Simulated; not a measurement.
# LaGe: the cost of one run

Method: DFT PBE, scalar-relativistic, plane waves, PAW.

1 further run of the same task is left out (it didn't finish).

## Step 1: Starting point

Symmetry: Fd-3m, No. 227, cubic system. The conventional cell has a = 7.344 Å, b = 7.344 Å, c = 7.344 Å, α = 90.00°, β = 90.00°, γ = 90.00°. Around La (site symmetry -43m) lie 4 La at 3.18 Å and 4 Ge at 3.18 Å. Ge (site symmetry -43m) has 4 La at 3.18 Å and 4 Ge at 3.18 Å as nearest neighbours.

Structure file:

```xyz
4
Lattice="0.0000 3.6718 3.6718 3.6718 0.0000 3.6718 3.6718 3.6718 0.0000" Properties=species:S:1:pos:R:3 pbc="T T T"
La    0.0000    0.0000    0.0000
La    1.8359    1.8359    1.8359
Ge    3.6718    3.6718    3.6718
Ge    5.5077    5.5077    5.5077
```

Recipe of the guess: species swapped into a database cell of LiGa (Fd-3m, No. 227), with La on the Li sites and Ge on the Ga sites. The dimensions are guesses.

## Step 2: Probe: one point on a coarse mesh

File input.yaml:

```yaml
crystal:
  lattice:
    - [0.0, 3.6718197, 3.6718197]
    - [3.6718197, 0.0, 3.6718197]
    - [3.6718197, 3.6718197, 0.0]
  atoms:
    - { symbol: La, position: [0.0, 0.0, 0.0] }
    - { symbol: La, position: [0.25, 0.25, 0.25] }
    - { symbol: Ge, position: [0.5, 0.5, 0.5] }
    - { symbol: Ge, position: [0.75, 0.75, 0.75] }
basis:
  ecutwfc: 420
kpoints:
  mp_grid: { grid: [4, 4, 4] }
hamiltonian:
  xc: pbe
scf:
  occupations: { method: gaussian, width: 0.1 }
  lower_state_search: "off"
output:
  forces: true
  stress: true
  eigenvalues: true
```

Command:

```bash
$ dft run input.yaml --threads 1 --pin off --max-ram 2560MiB --backend cpu --events-out ev --progress --plain --runs-dir out
```

Q: Estimate wall time and peak memory on 1 thread of Arm Neoverse V1, shared host.

About 2 s, with a peak of 0.35 GiB.
